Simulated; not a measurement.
Computed with DFT PBE, scalar-relativistic, plane waves, PAW. Cutoff 420 eV, Γ-centred meshes of about 0.25 Å⁻¹ or finer for metals and 0.3 Å⁻¹ for insulators (2π included), Gaussian smearing. No spin polarisation.

Relaxed structures of GeSe₅, with energies over the first row. Coordination counts Se atoms around Ge (those within 1.25 times the shortest such distance or 1.15 times the sum of covalent radii, 1.27 where that leaves under three; a plus sign parts nearer from farther groups).

```json
{"#": "1", "form": "P-3m1", "sites": "Ge 1a; Se 2d, 2d, 1b", "V (Å³/atom)": "26.1", "coordination": "Ge 6", "ΔE (meV/atom)": "0"}
{"#": "2", "form": "R-3m", "sites": "Ge 3b; Se 9e, 6c", "V (Å³/atom)": "25.3", "coordination": "Ge 6+2", "ΔE (meV/atom)": "103"}
```

A further structure, relaxed alike:

```
Ge Se
1.0
     5.34790    0.00000    0.00000
     0.00000    4.75184    0.00000
    -0.26835    0.00000    7.03726
Ge Se
1 5
Direct
  0.00000 0.97481 0.00000
  0.34668 0.28275 0.11709
  0.65332 0.28275 0.88291
  0.83390 0.71249 0.26468
  0.00000 0.03470 0.50000
  0.16611 0.71249 0.73532
```

Task: Where does it fall in the ranking, and at what energy?

Result: It is the lowest, 52 meV/atom below row 1, with space group P2 (No. 3) and 29.8 Å³/atom. Counting Se atoms around Ge, this cell has Ge 4 and row 1 has Ge 6. This cell holds Se–Se units of three or more atoms (shortest 2.37 Å); in row 1 the shortest Se–Se distance is 2.66 Å, near bonding range too. Ge has 4 Se at 2.44–2.48 Å; Se on a site of symmetry 1 is surrounded by 1 Se at 2.37 Å and 1 Ge at 2.48 Å; around Se on a second site of symmetry 1 lie 1 Se at 2.40 Å and 1 Ge at 2.44 Å; around Se on a site of symmetry 2 lie 2 Se at 2.40 Å.

No dispersion correction is applied, so the spacing and binding between layers, chains or molecules are poorly described (P2, P-3m1), and this can change margins and order among such cells. With atoms moved at random, the further cell came back. Row 1 and row 2 had no clear such test and can be saddle points. Some candidate types were left out of the draw beforehand, so a known form may be missing.

Cost: 3 of the runs behind this (PBE cell relaxation; inputs of 6 atoms) took 75 s to 1.7 min of wall time each, on 1 to 4 threads of Intel Xeon Platinum 8259CL (Skylake/Cascade Lake). Launch command of the longest: `dft run input.yaml --threads 4 --pin off --max-ram 10240MiB --backend cpu --events-out ev --progress --plain --runs-dir out`. The hosts were shared, so the times are rough. The program was a development build.
